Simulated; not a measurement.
These are results of an electronic-structure code, DFT PBE, scalar-relativistic, plane waves, PAW, not measurements. Settings: cutoff 420 eV, Γ-centred meshes spaced at most about 0.3 Å⁻¹, and about 0.25 Å⁻¹ or finer for metals (2π included), Gaussian smearing. Collinear spin in cells that started with moments and kept them past the coarse steps, no spin elsewhere.

Temperature and zero-point effects are left out.

Two forms of Te3Mo2S were relaxed alike.

A. (no spin)

```
CELL_PARAMETERS angstrom
5.05570 0.00000 0.00000
-2.52785 4.37836 0.00000
0.00000 0.00000 5.68395
ATOMIC_POSITIONS crystal
Te 0.33333 0.66667 0.50000
Te 0.66667 0.33333 0.50000
Te 0.00000 0.00000 0.00000
Mo 0.33333 0.66667 0.00000
Mo 0.66667 0.33333 0.00000
S 0.00000 0.00000 0.50000
```

B. (site moments Mo 2.6, -2.2 μB)

```
CELL_PARAMETERS angstrom
3.73426 0.00000 0.00000
0.00000 3.73426 0.00000
0.00000 0.00000 11.98630
ATOMIC_POSITIONS crystal
Te 0.50000 0.50000 0.76884
Te 0.50000 0.50000 0.23116
Te 0.50000 0.50000 0.50000
Mo 0.00000 0.00000 0.00000
Mo 0.00000 0.00000 0.50000
S 0.50000 0.50000 0.00000
```

Task: Which form is favoured at zero pressure, and by what margin per atom?

Result: A is lower, by 0.38 eV/atom. A has space group P6/mmm (No. 191), 21.0 Å³/atom and no gap on its mesh; B has space group P4/mmm (No. 123), 27.9 Å³/atom and no gap. Counting Mo or Te atoms around S (for each partner element, those within 1.25 times its shortest distance or 1.15 times the sum of covalent radii, where it is the nearest in units of that sum or under 1.3), A has S 8 and B has S 6. A holds Te–Te nets (shortest 2.92 Å); in B the shortest Te–Te distance is 3.22 Å, near bonding range too. Their magnetic states differ too. The denser one is the lower, and pressure would at first widen the difference. Even the lower one lies +0.58 eV/atom against the reference forms of the elements (uncorrected), so neither is stable at this level. Both come from invented guesses. A third cell relaxed alike, in P-6m2, lies 0.47 eV/atom below the lower of the two.

Spin–orbit coupling, which can matter for Te, is left out. Another magnetic order may lie lower. Cells relaxed within their symmetry can be saddle points.

Time and hardware: 3 of the runs behind this (PBE cell relaxation; inputs of 6 atoms) took 2.8 to 8.3 min of wall time each, on one thread of Intel Xeon Platinum 8259CL (Skylake/Cascade Lake). Launch command: `dft run input.yaml --threads 1 --pin off --max-ram 2560MiB --backend cpu --events-out ev --progress --plain --runs-dir out`. The hosts were shared with other jobs. The program was a development build.
